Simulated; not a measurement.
Computed properties of In2SbN (ordering on wurtzite)

All numbers come from a plane-wave code. Values at 0 K without nuclear motion; no magnetic order is allowed, and the phase may be a hypothetical one.

The cell is In2SbN as one 8-atom ordering (Pmc2_1) on the wurtzite lattice; cell and atoms were relaxed with r2SCAN. Around N lie 4 In at 2.18–2.27 Å; around Sb lie 4 In at 2.79–2.86 Å; around In lie 2 N at 2.18–2.19 Å and 2 Sb at 2.79 Å; around In lie 2 N at 2.27 Å and 2 Sb at 2.83–2.86 Å.

Space group Pmc2_1 (No. 26). a = 4.000 Å, b = 7.159 Å, c = 6.655 Å, α = 90.00°, β = 90.00°, γ = 90.00°
```tsv
atom	site	symmetry	x	y	z
N	2a	m..	0.0000	0.6445	0.9984
Sb	2b	m..	0.5000	0.1688	0.0029
In	2a	m..	0.0000	0.6147	0.3248
In	2b	m..	0.5000	0.2237	0.4239
```

Relaxed lattice by functional, symmetry kept:

| functional | k mesh | a (Å) | b (Å) | c (Å) | volume (Å³/atom) |
| --- | --- | --- | --- | --- | --- |
| PBE | 6×4×4 | 3.844 | 7.505 | 6.803 | 24.53 |
| r2SCAN | 6×4×4 | 4.000 | 7.159 | 6.655 | 23.82 |

On this one geometry the levels give:
```
  level  k mesh             gap (eV)  kind  edges  least direct gap (eV)       rough cost
    PBE   6×4×4  none (overlap 0.58)     –      –                      –  90 core-seconds
PBE+SOC   6×4×4  none (overlap 0.55)     –      –                      –   5 core-minutes
 r2SCAN   6×4×4  none (overlap 0.54)     –      –                      –  80 core-seconds
```
All runs use a smearing of 0.02 eV.
Wave cutoffs: 420 eV, 500 eV (r2SCAN).
Points off the special ones are mesh points or PBE's searched band edges, reused at the other levels.
Costs come from shared machines and give only the order; PBE's includes the band path. The runs had 4 threads of Intel(R) Xeon(R) Platinum 8488C (Sapphire Rapids), on a shared host.

With r2SCAN the bands overlap by 0.54 eV (counted from 1, band 46 peaks at Y and band 47 bottoms out at Γ–X (0.30 of the way from Γ)): no gap. PBE+SOC gives no gap: the lowest nominally empty band dips 0.55 eV below the top of the last filled one (its bottom at Γ–X (0.30 of the way from Γ), the top at Y–T (0.20 of the way from Y)), so the cell is a metal or semimetal at this level.

No level opens a gap, but no hybrid is among them, and semilocal functionals can close a real gap.

Only the levels marked +SOC include spin-orbit coupling.
